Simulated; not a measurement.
Structure relaxation of Na₄HgP₂

Method: DFT PBE, scalar-relativistic, plane waves, PAW. Cutoff 420 eV, Γ-centred k mesh, Gaussian smearing, no spin polarisation in the final step.

The start puts Na₄HgP₂ on the K2NiF4 structure type (I4/mmm, No. 139), with Hg in place of Ni, P in place of K, Na in place of F, at a guessed volume.

```
CELL_PARAMETERS angstrom
-2.39847 2.39847 7.82236
2.39847 -2.39847 7.82236
2.39847 2.39847 -7.82236
ATOMIC_POSITIONS crystal
Na 0.50000 0.00000 0.50000
Na 0.00000 0.50000 0.50000
Na 0.15331 0.15331 0.00000
Na 0.84669 0.84669 0.00000
Hg 0.00000 0.00000 0.00000
P 0.35377 0.35377 0.00000
P 0.64623 0.64623 0.00000
```

Steps on the 6×6×6 mesh (7 atoms). 12 of 14 steps are shown, and the free energy counts from the last. Trial steps that were taken back and renewals of the plane-wave basis can be among the rows.

| step | ΔF (meV/atom) | V (Å³/atom) | P (GPa) | largest force component (eV/Å) |
| --- | --- | --- | --- | --- |
| 1 | 696.5 | 25.71 | 6.68 | 3.166 |
| 2 | 500.4 | 26.82 | 3.66 | 1.672 |
| 3 | 363.7 | 27.99 | 1.58 | 0.834 |
| 5 | 185.7 | 28.65 | 0.18 | 1.089 |
| 6 | 89.5 | 28.61 | 0.31 | 0.899 |
| 7 | 53.2 | 28.59 | 2.04 | 1.754 |
| 8 | 21.6 | 30.50 | -0.79 | 0.271 |
| 9 | 11.4 | 30.59 | -0.68 | 0.123 |
| 10 | 8.9 | 29.59 | 0.18 | 0.112 |
| 12 | 1.4 | 29.74 | 0.43 | 0.011 |
| 13 | 0.0 | 30.30 | 0.15 | 0.007 |
| 14 | 0.0 | 30.30 | 0.15 | 0.007 |

A final relaxation ran on a 10×10×10 mesh. The relaxed crystal, I4/mmm (No. 139):

Space group I4/mmm (No. 139). a = 5.593 Å, b = 5.593 Å, c = 13.669 Å, α = 90.00°, β = 90.00°, γ = 90.00°
| atom | site | symmetry | x | y | z |
| --- | --- | --- | --- | --- | --- |
| Na | 4c | mmm. | 0.0000 | 0.5000 | 0.0000 |
| Na | 4e | 4mm | 0.0000 | 0.0000 | 0.2226 |
| Hg | 2a | 4/mmm | 0.0000 | 0.0000 | 0.0000 |
| P | 4e | 4mm | 0.0000 | 0.0000 | 0.4194 |

For Na₄HgP₂, the volume per atom is 30.54 Å³. The density is 2.75 g/cm³ and the energy over the elements is -0.06 eV/atom. The gap on the 10×10×10 mesh is 0 eV (a metal).

Formation energies are uncorrected and refer to the elements' standard structures at the same level.

The final run used a 10×10×10 mesh on its 7-atom cell and 0.10 eV smearing. The k mesh leaves about 4 meV/atom of noise in metals. Spin–orbit coupling is left out.

A structure relaxed within its symmetry needn't be a true minimum.

Cost: 3 runs of about 6.5 core-minutes in all, on Arm Neoverse V1 (shared hosts).